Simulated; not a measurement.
# Polymorphs of Sn4P

The calculation used an electronic-structure code, DFT PBE, scalar-relativistic, plane waves, PAW. All cells share a 420 eV cutoff and Γ-centred k meshes spaced at most about 0.3 Å⁻¹ (about 0.25 or finer for metals, 2π included). No spin polarisation.

Energies over the elements count from the elements' standard structures at the same level, with no fitted energy shifts. The references include grey tin and black phosphorus.

All energies are static (0 K, no zero-point motion). Larger cells and other orderings weren't all tried, so the list isn't exhaustive. The k mesh leaves some 4 meV/atom of noise in the energy of each metallic cell. The reference form of P is held partly by dispersion forces, which this level lacks.

Invented guesses were relaxed alike, and ends that match in structure were merged. ΔE counts from the first row. Coordination counts Sn atoms around P (those within 1.25 times the shortest such distance or 1.15 times the sum of covalent radii, 1.27 where that leaves under three; a plus sign parts nearer from farther groups; the shortest distance is added where it exceeds 1.18 times the sum of covalent radii). The ends were matched against large subsets of the Crystallography Open Database and the Materials Project, so a missing match doesn't prove that a structure is unreported.

```csv
#,reached from,type and space group,atoms,Å³/atom,coordination,ΔE (meV/atom),gap on mesh (eV),in databases,checks
1,Co4H type (P-3m1),P-3m1 (No. 164),5,27.0,P 6,0,0.00,no match,no imaginary mode on a 2×2×1 q mesh
2,a cell proposed by chemical analogy,P-3m1 (No. 164),10,28.0,P 3,12,0.00,no match,-
3,LuAg4 type (I4/m),I4/m (No. 87),5,25.6,P 8 from 2.9 Å,57,0.00,no match,-
4,NbF4 type (I4/mmm),I4/mmm (No. 139),5,26.9,P 6,79,0.00,no match,-
5,random cell,I422 (No. 97),5,26.7,P 8 from 2.9 Å,86,0.00,no match,-
6,random cell,I4/mmm (No. 139),5,28.0,P 8 from 2.9 Å,147,0.00,no match,-
7,GeF4 type (I-43m),I-43m (No. 217),5,29.3,P 4+4,185,0.00,no match,-
8,NiHg4 type (Im-3m),Im-3m (No. 229),5,29.0,P 8,188,0.00,no match,-
9,Fe4N type (Pm-3m),Pm-3m (No. 221),5,29.5,P 6,292,0.00,no match,-
10,Mn4N type (Pm-3m),Pm-3m (No. 221),5,35.5,P 12+8 from 4.0 Å,923,0.00,no match,-
```

The lowest: Space group P-3m1 (No. 164), trigonal, a = 4.083 Å, c = 9.339 Å. Sn on its first site has 3 P at 2.82 Å and 3 Sn at 3.23 Å; Sn on its second site is surrounded by 3 Sn at 2.99 Å and 3 Sn at 3.23 Å; P has 6 Sn at 2.82 Å. Its energy over the elements is +0.05 eV/atom. The separate elements lie lower, so it is unstable against them. An observed structure of this formula, if there is one, may be missing.

```
Sn P
1.0
     4.08265    0.00000    0.00000
    -2.04132    3.53568    0.00000
     0.00000    0.00000    9.33947
Sn P
4 1
Cartesian
  0.0000 2.3571 7.7886
  0.0000 2.3571 3.7525
  2.0413 1.1786 1.5509
  2.0413 1.1786 5.5870
  0.0000 0.0000 0.0000
```

The second: Space group P-3m1 (No. 164), trigonal, a = 4.203 Å, c = 18.275 Å. Sn on its first site has 3 P at 2.73 Å and 3 Sn at 3.24 Å; around Sn on its second site lie 3 Sn at 3.03 Å and 3 Sn at 3.24 Å; Sn on its third site has 6 Sn at 3.03–3.05 Å; P is surrounded by 1 P at 2.18 Å and 3 Sn at 2.73 Å; 1 more site not described. Counting Sn atoms around P, the first has P 6 and the second has P 3. The second holds P–P pairs (shortest 2.18 Å); in the first the shortest P–P distance is 4.08 Å. Shaken at random and relaxed again, row 1 came back. Cells without such a test can be saddle points. Some structure types and database cells were kept out of the candidates from the start, so a known form may be missing.
